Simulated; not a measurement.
**Which starts lead to the lowest NaMnCl3 cell?**

The calculation used DFT PBE, scalar-relativistic, plane waves, PAW. The screen uses 420 eV, coarse Γ-centred meshes (up to 0.6 Å⁻¹ on the start cell), Gaussian smearing of 0.15 eV, tolerances of 0.08 eV/Å and 0.8 GPa and 16 steps at most, with the symmetry of each start kept. Magnetic atoms start with parallel moments. Energies are free energies per atom, good to about 0.1 eV/atom between metallic cells, end volumes are rough, and groups of ends are read at 0.1 Å.

The candidates are structure types from databases with the species swapped and random cells on Wyckoff sites, with guessed sizes. Not shown: 1 further candidate, unfinished, in doubt or set aside.

```
 #                made from                     sites  V start (Å³/atom)
 1  random sites (P4_2/mmc)   Na 2d; Mn 2a; Cl 2c, 4m               23.5
 2      random sites (Pmmm)   Na 1c; Mn 1g; Cl 2t, 1e               24.6
 3    random sites (P4/mmm)   Na 1d; Mn 1c; Cl 1a, 2e               24.3
 4    random sites (P6/mmm)       Na 1b; Mn 1a; Cl 3f               24.9
 5      random sites (Cmmm)   Na 2c; Mn 2d; Cl 4h, 2a               29.5
 6     NaNbO3 cell (P4/mbm)   Na 2c; Mn 2a; Cl 4g, 2b               23.4
 7      random sites (Cmmm)   Na 2c; Mn 2a; Cl 4k, 2d               27.5
 8    random sites (P6/mmm)       Na 1a; Mn 1b; Cl 3f               25.4
 9      random sites (P6mm)       Na 1a; Mn 1a; Cl 3c               23.4
10      BaRuO3 cell (Pm-3m)       Na 1a; Mn 1b; Cl 3c               20.7
11  random sites (P6_3/mmc)       Na 2c; Mn 2b; Cl 6g               25.2
12      random sites (Cmmm)   Na 2b; Mn 2d; Cl 4j, 2a               26.1
13      SrZrO3 cell (Pm-3m)       Na 1b; Mn 1a; Cl 3d               23.8
14      random sites (P4mm)   Na 1b; Mn 1a; Cl 2c, 1a               26.3
15  RbMnBr3 cell (P6_3/mmc)       Na 2d; Mn 2a; Cl 6h               23.7
16      random sites (P4mm)   Na 1b; Mn 1b; Cl 1b, 2c               25.7
17       CeBPt3 cell (P4mm)   Na 1a; Mn 1b; Cl 1b, 2c               22.5
18    random sites (P4/mmm)   Na 1b; Mn 1a; Cl 2h, 1c               23.1
19        KNbO3 cell (Amm2)   Na 2b; Mn 2a; Cl 4d, 2b               19.9
20     random sites (Fm-3m)  Na 4b, 4a; Mn 8c; Cl 24e               23.6
21     random sites (P-6m2)   Na 1a; Mn 1c; Cl 2h, 1f               23.9
```

Problem. Which candidates end lowest after the short relaxation, and how do the others rank?

Solution. The lowest end has space group P4/mbm (No. 127) and 23.9 Å³/atom; only candidate 6 reaches it. The lowest start before relaxing, candidate 6, is that one. 4 other ends lie within 0.1 eV/atom of it, so the top isn't resolved yet.

| # | E start (eV/atom) | E end (eV/atom) | end group | V end (Å³/atom) | finished | same end as |
| --- | --- | --- | --- | --- | --- | --- |
| 6 | 0.02 | 0.00 | P4/mbm | 23.9 | yes | - |
| 17 | 0.23 | 0.03 | P4mm | 25.9 | yes | - |
| 19 | 0.27 | 0.03 | Amm2 | 25.9 | yes | - |
| 15 | 0.09 | 0.05 | P6_3/mmc | 26.0 | yes | - |
| 13 | 0.06 | 0.05 | Pm-3m | 25.1 | yes | - |
| 10 | 0.18 | 0.05 | Pm-3m | 25.2 | yes | 13 |
| 14 | 0.32 | 0.05 | Pm-3m | 25.4 | yes | 13 |
| 16 | 2.43 | 0.14 | P4mm | 33.6 | yes | - |
| 12 | 1.51 | 0.18 | Cmmm | 22.3 | stopped early | - |
| 5 | 1.08 | 0.27 | Cmmm | 42.3 | yes | - |
| 7 | 2.07 | 0.32 | Cmmm | 36.2 | yes | - |
| 18 | 2.93 | 0.61 | P4/mmm | 23.2 | stopped early | - |
| 20 | 0.85 | 0.84 | Pm-3m | 24.6 | yes | - |
| 2 | 3.17 | 0.86 | Pmmm | 35.5 | yes | - |
| 21 | 2.05 | 0.95 | P-6m2 | 44.6 | yes | - |
| 11 | 1.13 | 1.12 | P6_3/mmc | 25.5 | yes | - |
| 3 | 1.52 | 1.20 | P4/mmm | 30.3 | yes | - |
| 4 | 1.58 | 1.29 | P6/mmm | 33.7 | yes | - |
| 1 | 2.27 | 1.34 | P4_2/mmc | 37.6 | yes | - |
| 8 | 4.41 | 1.52 | P6/mmm | 36.7 | yes | - |
| 9 | 4.86 | 1.78 | P6mm | 28.4 | stopped early | - |

Energies count from the lowest end; groups are read at 0.1 Å. Cells stopped early, at the step cap or the time limit, are upper bounds. Ends are matched loosely, so a merged end can be a slightly distorted copy, and ends listed apart can be strained forms of one structure.

No Hubbard U is applied to the 3d shell of Mn. Other magnetic orders may lie lower. The runs shown took about 23 CPU minutes on Arm Neoverse V1, a shared host. Some candidate types were left out of the draw beforehand, so a known form may be missing.
